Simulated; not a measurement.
Level of theory: DFT, PBE, scalar-relativistic, collinear spin; plane waves to 420 eV with PAW datasets, Γ-centred 8×8×6 mesh, 0.05 eV Gaussian smearing; PAW files: the program's generated set soft_2.

A crystal of composition GdX, relaxed at this level of theory, gives this pattern between 10° and 80°.

Cu Kα1 powder pattern (kinematic, no thermal factors).
```json
{"2θ (°)": "22.84", "relative intensity": "5"}
{"2θ (°)": "22.94", "relative intensity": "2"}
{"2θ (°)": "25.60", "relative intensity": "88"}
{"2θ (°)": "32.59", "relative intensity": "100"}
{"2θ (°)": "40.10", "relative intensity": "56"}
{"2θ (°)": "41.95", "relative intensity": "24"}
{"2θ (°)": "46.70", "relative intensity": "2"}
{"2θ (°)": "46.87", "relative intensity": "12"}
{"2θ (°)": "48.19", "relative intensity": "17"}
{"2θ (°)": "52.60", "relative intensity": "26"}
{"2θ (°)": "59.43", "relative intensity": "9"}
{"2θ (°)": "63.35", "relative intensity": "30"}
{"2θ (°)": "64.43", "relative intensity": "14"}
{"2θ (°)": "64.69", "relative intensity": "7"}
{"2θ (°)": "68.14", "relative intensity": "24"}
{"2θ (°)": "72.86", "relative intensity": "10"}
{"2θ (°)": "74.13", "relative intensity": "10"}
{"2θ (°)": "77.88", "relative intensity": "8"}
{"2θ (°)": "78.91", "relative intensity": "4"}
```

Problem. Which lattice and cell does the pattern come from?

Solution. Hexagonal, space group P6_3/mmc (No. 194), a = 4.493 Å, b = 4.493 Å, c = 7.748 Å, α = 90.00°, β = 90.00°, γ = 120.00°. The line positions fix the lattice at most, not the space group, and lines under 1 % of the strongest aren't listed; this is the group of the computed cell.

A compound GdX has these computed properties.

* Band gap: zero (metallic)
* Density of states at the Fermi level: about 0.1 states/(eV·atom) (so small a value isn't resolved on this mesh)
* Magnetic state: ferromagnetic
* Site spin moments: Gd 6.97; X -0.06 μB
* Spin moment of the cell: 14.00 μB
* Bader charges: Gd 1.43; X -1.43 e
* f electrons (orthogonalised atomic orbitals): Gd 7.16
* Formation energy from the elements (0 K, uncorrected): -0.86 eV/atom
* Bulk modulus (Birch–Murnaghan): 48 GPa
* Pressure derivative B0′: 4.3

Sites: Gd on 2a, X on 2c.

Problem. Which element is X?
A. Pb
B. Bi
C. Tl
D. At

Solution. B. X is Bi, so the compound is GdBi.

This is a trial structure: such lanthanide and actinide compounds mostly take the rock-salt structure.

Without a U the 4f levels of Gd lie too near the Fermi level, so their share of the states there, and what hangs on it, is overstated. These numbers lack spin–orbit coupling. The run wasn't fully tested for a lower electronic state. Site moments are of spin, integrated over atomic spheres.

Time and hardware: 8 of the runs behind this (inputs of 4 atoms) took 69 s to 3 min of wall time each (median 97 s), on 2 threads of Arm Neoverse N1. Launch command: `dft run input.yaml --threads 2 --pin off --max-ram 2662MiB --backend cpu --events-out ev --progress --plain --runs-dir out`. The hosts were shared, and the program was a development build.
